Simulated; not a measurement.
## ZnO₅: competing structures

The calculation used an electronic-structure code, DFT PBE, scalar-relativistic, plane waves, PAW. Settings: cutoff 420 eV, Γ-centred meshes spaced at most about 0.3 Å⁻¹, and about 0.25 Å⁻¹ or finer for metals (2π included), Gaussian smearing. Spin is collinear in cells that carry moments; the others ran without spin or lost their moments.

The zero of energy is the elements' standard structures at the same level (O₂ as a molecule); no fitted shifts are applied.

These are static total energies at zero pressure. The comparison covers the computed candidates alone. For metals, differences of a few meV/atom aren't resolved. Weakly bound directions are ill-defined at this level, which has no dispersion term (P3m1, P6/mmm, C2/m, P-62m, P-6m2), and this can change margins and order among such cells. Kohn–Sham gaps at this level usually fall short of measured ones. A magnetic state wasn't ruled out in cells without spin, among them C2/m. Another magnetic order may lie lower.

Invented guesses were relaxed alike, and ends that match in structure, energy and magnetic state were merged. ΔE counts from the first row. Coordination counts O atoms around Zn (those within 1.25 times the shortest such distance or 1.15 times the sum of covalent radii, 1.27 where that leaves under three; the shortest distance is added where it exceeds 1.18 times the sum of covalent radii). The ends were matched against large subsets of the Crystallography Open Database and the Materials Project, so a missing match doesn't prove that a structure is unreported.

```
#                         reached from  type and space group  atoms  Å³/atom      coordination  ΔE (meV/atom)  gap on mesh (eV)           moments  in databases
1  a cell proposed by chemical analogy        P3m1 (No. 156)      6     19.5              Zn 3              0              0.05   opposed, 0.6 μB      no match
2                          random cell      P6/mmm (No. 191)      6     21.8              Zn 2            204              0.57  parallel, 0.5 μB      no match
3                          random cell         C2/m (No. 12)      6     14.3              Zn 4            260              0.00              none      no match
4                   Mg5Pd type (P-62m)       P-62m (No. 189)      6     11.8              Zn 6           1559              0.00  parallel, 1.5 μB      no match
5                   Li5Mg type (P-6m2)       P-6m2 (No. 187)      6     14.8              Zn 6           1562              0.00  parallel, 1.5 μB      no match
6                   ErCu5 type (F-43m)       F-43m (No. 216)      6      9.3  Zn 16 from 2.5 Å           1819              0.00  parallel, 0.8 μB      no match
```

The lowest: Space group P3m1 (No. 156), trigonal, a = 3.300 Å, c = 12.438 Å. Zn has 3 O at 1.91 Å; O on its first site is surrounded by 3 Zn at 1.91 Å; O on its second site is surrounded by 1 O at 1.22 Å; around O on its third site lies 1 O at 1.22 Å; around O on its fourth site lies 1 O at 1.22 Å; 1 more site not described. Its energy over the elements is −0.398 eV/atom. Whether it is stable depends on the other phases of the system, which aren't compared here. An observed structure of this formula, if there is one, may be missing.

```
Zn O
1.0
     3.29958    0.00000    0.00000
    -1.64979    2.85752    0.00000
     0.00000    0.00000   12.43839
Zn O
1 5
Direct
  0.00000 0.00000 0.01405
  0.33333 0.66667 0.01389
  0.00000 0.00000 0.61797
  0.00000 0.00000 0.71594
  0.66667 0.33333 0.28508
  0.66667 0.33333 0.38307
```

The second: Space group P6/mmm (No. 191), hexagonal, a = 6.491 Å, c = 3.583 Å. Zn is surrounded by 2 O at 1.79 Å; O on a site of symmetry 6/mmm is surrounded by 2 Zn at 1.79 Å; O on a site of symmetry 3m has 1 O at 1.21 Å. Counting O atoms around Zn, the first has Zn 3 and the second has Zn 2. The first and the second both hold O–O pairs. Cells relaxed within their symmetry can be saddle points. Some types were kept out of the candidates beforehand, so the set may lack a known form.
